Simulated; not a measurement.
AlGa3N4 as one 8-atom ordering (P3m1) on the wurtzite lattice, relaxed with r2SCAN. Space group P3m1 (No. 156), trigonal; a = 3.163 Å, c = 10.278 Å in the conventional setting, 11.13 Å³ an atom. Around Al lie 4 N at 1.89–1.91 Å; around Ga lie 4 N at 1.94–1.95 Å; around Ga lie 4 N at 1.94–1.96 Å; around N lie 1 Al at 1.89 Å and 3 Ga at 1.94 Å; around N lie 4 Ga at 1.94–1.95 Å; around N lie 3 Al at 1.91 Å and 1 Ga at 1.96 Å.

```
Al Ga N
1.0
     3.16332    0.00000    0.00000
    -1.58166    2.73952    0.00000
     0.00000    0.00000   10.27778
Al Ga N
1 3 4
Direct
  0.33333 0.66667 0.99890
  0.33333 0.66667 0.49936
  0.66667 0.33333 0.24668
  0.66667 0.33333 0.75248
  0.33333 0.66667 0.18297
  0.33333 0.66667 0.68955
  0.66667 0.33333 0.43680
  0.66667 0.33333 0.94326
```

The questions ask for values computed with a PAW code on this geometry. Simulation only: non-magnetic, and no claim that this is the phase found in nature.

Given (12×12×4 mesh): With r2SCAN the gap is 2.80 eV and direct, at Γ.

**Question.** Estimate the gap with PBE on 12×12×4.

**Answer.** With PBE the gap is 2.35 eV and direct, at Γ. The gap differs by -0.45 eV from r2SCAN's.

**Question.** Estimate the gap with HSE06 on 6×6×2.

**Answer.** HSE06 gives a direct gap of 3.64 eV at Γ. The gap differs by +0.84 eV from r2SCAN's.

**Question.** What does G0W0@PBE with 265 empty bands, a screening cutoff of 120 eV and a 6×6×2 mesh give?

**Answer.** 3.59 eV (the shift on the mesh added to PBE's least gap). Over the mesh points the PBE gap of 2.35 eV becomes a quasiparticle gap of 3.59 eV (direct at Γ), a change of +1.24 eV. Renormalisation factors Z lie between 0.77 and 0.83. The G0W0 figures hold for the stated bands, cutoff and mesh and aren't extrapolated.

**Question.** What do these levels agree on?

**Answer.** r2SCAN covers 35 % of the step from PBE to HSE06. Among these functionals the gap stays direct.

The meshes of the hybrids are coarse, so their gaps aren't converged to the digits shown.

With a shallow d shell on the cation, G0W0 converges slowly in bands and cutoff, so these values are in doubt.
